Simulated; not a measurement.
Theory: DFT PBE, scalar-relativistic, plane waves, PAW. Cutoff 420 eV, Γ-centred meshes of about 0.25 Å⁻¹ or finer for metals and 0.3 Å⁻¹ for insulators (2π included), Gaussian smearing. No spin polarisation.

Temperature and zero-point effects are left out.

Two relaxed structures of SnBi5O2:

A.

```yaml
crystal:
  lattice:
    - [3.44662, 1.98991, 5.30559]
    - [-3.44662, 1.98991, 5.30559]
    - [0.00000, -3.97982, 5.30559]
  atoms:
    - { symbol: Sn, position: [0.00000, 0.00000, 0.00000] }
    - { symbol: Bi, position: [0.00000, 0.00000, 0.50000] }
    - { symbol: Bi, position: [0.50000, 0.00000, 0.00000] }
    - { symbol: Bi, position: [0.00000, 0.50000, 0.00000] }
    - { symbol: Bi, position: [0.39213, 0.39213, 0.39213] }
    - { symbol: Bi, position: [0.60787, 0.60787, 0.60787] }
    - { symbol: O, position: [0.25213, 0.25213, 0.25213] }
    - { symbol: O, position: [0.74787, 0.74787, 0.74787] }
```

B.

```yaml
crystal:
  lattice:
    - [6.40044, 0.00000, 0.00000]
    - [-3.20022, 5.54295, 0.00000]
    - [0.00000, 0.00000, 7.02326]
  atoms:
    - { symbol: Sn, position: [0.00000, 0.00000, 0.70388] }
    - { symbol: Bi, position: [0.33333, 0.66667, 0.47807] }
    - { symbol: Bi, position: [0.66667, 0.33333, 0.47807] }
    - { symbol: Bi, position: [0.50000, 0.00000, 0.91701] }
    - { symbol: Bi, position: [0.00000, 0.50000, 0.91701] }
    - { symbol: Bi, position: [0.50000, 0.50000, 0.91701] }
    - { symbol: O, position: [0.33333, 0.66667, 0.16142] }
    - { symbol: O, position: [0.66667, 0.33333, 0.16142] }
```

**Question.** Which form is favoured at zero pressure, and by what margin per atom?

**Answer.** A is lower, by 40 meV/atom. A has space group R-3m (No. 166), 27.3 Å³/atom and no gap on its mesh; B has space group P6mm (No. 183), 31.1 Å³/atom and no gap. Counting Bi or Sn atoms around O (for each partner element, those within 1.25 times its shortest distance or 1.15 times the sum of covalent radii, where it is the nearest in units of that sum or under 1.3; a plus sign parts groups by distance over the sum of covalent radii), A has O 4 and B has O 1+3. The denser one is the lower, and pressure would at first widen the difference. Both come from trial cells of a structure search, whose lowest cell (C2, 28.2 Å³/atom) lies 107 meV/atom below the lower of the two.

Spin–orbit coupling, which can matter for Bi, is left out. In R-3m, P6mm an odd number of electrons in the primitive cell allows no gap without spin; a larger cell or a magnetic state could open one. A magnetic state wasn't ruled out in cells without spin, among them R-3m. With atoms moved at random, A (by 107 meV/atom) fell into a lower structure. B had no clear such test and can be a saddle point. Some types were kept out of the candidates beforehand, so the set may lack a known form.

Wall time of the runs, where recorded: PBE cell relaxation (3 runs, 8 atoms), 94 s to 5.9 min each on one thread; PBE phonon run, 3.9 min on 3 threads. They ran on Intel Xeon 6975P-C (Granite Rapids). Launch command of the longest: `dft run input.yaml --threads 1 --pin off --max-ram 2560MiB --backend cpu --events-out ev --progress --plain --runs-dir out`. This isn't a like-for-like benchmark. The hosts were shared with other jobs. The program was a development build.
